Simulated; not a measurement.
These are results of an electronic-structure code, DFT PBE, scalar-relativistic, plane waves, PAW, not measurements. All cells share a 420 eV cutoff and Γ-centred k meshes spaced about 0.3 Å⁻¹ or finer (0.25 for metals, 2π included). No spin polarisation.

These are static total energies at zero pressure.

Compare these two cells of InGaO, each relaxed at this level.

A.

```
CELL_PARAMETERS angstrom
1.57538 0.90955 6.74157
-1.57538 0.90955 6.74157
0.00000 -1.81910 6.74157
ATOMIC_POSITIONS crystal
In 0.20505 0.20505 0.20505
Ga 0.74007 0.74007 0.74007
O 0.03489 0.03489 0.03489
```

B.

```
CELL_PARAMETERS angstrom
3.13156 0.00000 0.00000
-1.56578 2.71201 0.00000
0.00000 0.00000 7.01744
ATOMIC_POSITIONS crystal
In 0.33333 0.66667 0.39833
Ga 0.66667 0.33333 0.77351
O 0.00000 0.00000 0.88316
```

Task: Which would you expect to be lower, and how large is the difference?

Result: B is lower, by 12 meV/atom. A has space group R3m (No. 160), 19.3 Å³/atom and no gap on its mesh; B has space group P3m1 (No. 156), 19.9 Å³/atom and no gap. Counting O atoms around Ga and In (those within 1.25 times the shortest such distance or 1.15 times the sum of covalent radii; a plus sign parts nearer from farther groups; the shortest distance is added where it is long for a bond), A has In 1+3 from 3.4 Å, Ga 3 and B has In 6 from 3.9 Å, Ga 3. Both come from trial cells of a structure search, whose lowest cell (P-3m1, 20.6 Å³/atom) lies 129 meV/atom below the lower of the two.

For metals, differences of a few meV/atom aren't resolved. Weakly bound directions are ill-defined at this level, which has no dispersion term (R3m, P3m1), and this can change margins and order among such cells. The zero gap of P3m1 may come from the functional, which often closes small gaps, or the cell may be a true semimetal. A magnetic state wasn't ruled out in cells without spin, among them P3m1. Cells relaxed within their symmetry can be saddle points. Some structure types and database cells were kept out of the candidates from the start, so a known form may be missing.

Run times: 3 of the runs behind this (PBE cell relaxation; inputs of 3 to 6 atoms) took 4.8 to 7 min of wall time each, on one thread of Intel Xeon at 2.5 GHz (Skylake/Cascade Lake). Launch command: `dft run input.yaml --threads 1 --pin off --max-ram 2560MiB --backend cpu --events-out ev --progress --plain --runs-dir out`. The hosts were shared with other jobs. The program was a development build.
